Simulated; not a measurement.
Level of theory: DFT PBE, scalar-relativistic, plane waves, PAW. All cells share a 420 eV cutoff and Γ-centred k meshes spaced at most about 0.3 Å⁻¹ (about 0.25 or finer for metals, 2π included). No spin polarisation.

These are static total energies at zero pressure.

Two relaxed structures of Al₃BN₂:

1.

```
Al B N
1.0
     2.86704    0.00000    0.00000
    -1.43352    2.48293    0.00000
     0.00000    0.00000   15.74364
Al B N
6 2 4
Direct
  0.00000 0.00000 0.00000
  0.00000 0.00000 0.50000
  0.33333 0.66667 0.15008
  0.66667 0.33333 0.65009
  0.33333 0.66667 0.34991
  0.66667 0.33333 0.84991
  0.00000 0.00000 0.25000
  0.00000 0.00000 0.75000
  0.33333 0.66667 0.57459
  0.66667 0.33333 0.07459
  0.33333 0.66667 0.92541
  0.66667 0.33333 0.42541
```

2.

```
Al B N
1.0
     2.59548   -4.55148    0.00000
     2.59548    4.55148    0.00000
    -0.64799    0.00000    5.26441
Al B N
6 2 4
Direct
  0.39925 0.39925 0.72888
  0.60075 0.60075 0.27112
  0.61044 0.01035 0.75074
  0.38956 0.98964 0.24926
  0.01035 0.61044 0.75074
  0.98964 0.38956 0.24926
  0.97400 0.97400 0.65014
  0.02600 0.02600 0.34986
  0.66673 0.33327 0.50000
  0.65892 0.34108 0.00000
  0.34108 0.65892 0.00000
  0.33327 0.66673 0.50000
```

Question: Which is lower in energy, and by how much?

Answer: Cell 1 is lower, by 279 meV/atom. Cell 1 has space group P6_3/mmc (No. 194), 9.3 Å³/atom and no gap on its mesh; cell 2 has space group C2/m (No. 12), 10.4 Å³/atom and no gap. Counting B or N atoms around Al (for each partner element, those within 1.25 times its shortest distance or 1.15 times the sum of covalent radii, where it is the nearest in units of that sum or under 1.3; a plus sign parts groups by distance over the sum of covalent radii; a slash parts the counts of unlike sites), cell 1 has Al 6 and cell 2 has Al 5/5+1. Cell 2 holds B–B pairs (shortest 1.65 Å); in cell 1 the shortest B–B distance is 2.87 Å. The denser one is the lower, and pressure would at first widen the difference. In cell 1, around Al on a site of symmetry -3m lie 6 N at 2.03 Å; B has 6 Al at 2.28 Å; around N lie 6 Al at 2.03–2.04 Å; 1 more site not described. In cell 2, around Al on a site of symmetry m lie 4 N at 2.05–2.06 Å, 1 B at 2.20 Å and 1 B at 2.62 Å; around B lie 1 B at 1.65 Å and 3 Al at 2.10–2.20 Å; N on its first site has 6 Al at 1.98–2.13 Å; 2 more sites not described. Origin: cell 1, invented; cell 2, invented, then shaken at random and relaxed again.

Cells relaxed within their symmetry can be saddle points.
